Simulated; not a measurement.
All numbers below come from DFT PBE, scalar-relativistic, plane waves, PAW. Settings: cutoff 420 eV, Γ-centred meshes spaced at most about 0.3 Å⁻¹, and about 0.25 Å⁻¹ or finer for metals (2π included), Gaussian smearing. No spin polarisation.

Each guess is relaxed in cell and atoms at zero pressure, on a coarse mesh first where it starts far from rest and then on a converged one. The steps can't lower the symmetry of the start, but it can rise. Energies are static (0 K, no zero-point motion).

Two unrelaxed guesses for Cs₃H:

Guess 1.

```xyz
4
Lattice="-4.2558 4.2558 4.3274 4.2558 -4.2558 4.3274 4.2558 4.2558 -4.3274" Properties=species:S:1:pos:R:3 pbc="T T T"
Cs    0.0000    4.2558    0.0000
Cs    4.2558    0.0000    0.0000
Cs    0.0000    0.0000    0.0000
H     0.0000    0.0000    4.3274
```

Guess 2.

```xyz
4
Lattice="4.7700 0.0000 0.0000 0.0000 4.9431 0.0000 0.0000 0.0000 7.1138" Properties=species:S:1:pos:R:3 pbc="T T T"
Cs    0.0000    0.0000    3.5569
Cs    2.3850    2.4716    1.9562
Cs    2.3850    2.4716    5.1576
H     0.0000    2.4716    3.5569
```

**Question.** Do they relax into the same structure? If not, which is lower?

**Answer.** No. Guess 2 ends lower, by 0.34 eV/atom. Guess 1: I4/mmm at 78.4 Å³/atom → I4/mmm at 83.5 Å³/atom; Guess 2: Pmmm at 41.9 Å³/atom → Pmmm at 76.5 Å³/atom. Counting Cs atoms around H (those within 1.25 times the shortest such distance or 1.15 times the sum of covalent radii; the shortest distance is added where it is long for a bond), the end of guess 1 has H 6 from 4.4 Å and the end of guess 2 has H 6. End of guess 1. Conventional cell: a = 8.724 Å, c = 8.776 Å. Cs on a site of symmetry mmm is surrounded by 2 H at 4.36 Å and 4 Cs at 4.36–4.39 Å; Cs on a site of symmetry 4/mmm is surrounded by 4 Cs at 4.36 Å and 2 H at 4.39 Å; H has 6 Cs at 4.36–4.39 Å. End of guess 2. Conventional cell: a = 5.038 Å, b = 6.498 Å, c = 9.343 Å. Cs on a site of symmetry mmm is surrounded by 2 H at 3.25 Å, 8 Cs at 4.68 Å and 2 Cs at 5.04 Å; around Cs on a site of symmetry mm2 lie 2 H at 3.37 Å and 8 Cs at 4.47–5.04 Å; around H lie 6 Cs at 3.25–3.37 Å.

Ends held by symmetry can be saddle points. Even the lowest of the cells shown lies +0.05 eV/atom against the elements. With hydrogen, zero-point motion can shift such differences by 10 meV/atom or more. Some candidate types were left out of the draw beforehand, so a known form may be missing.
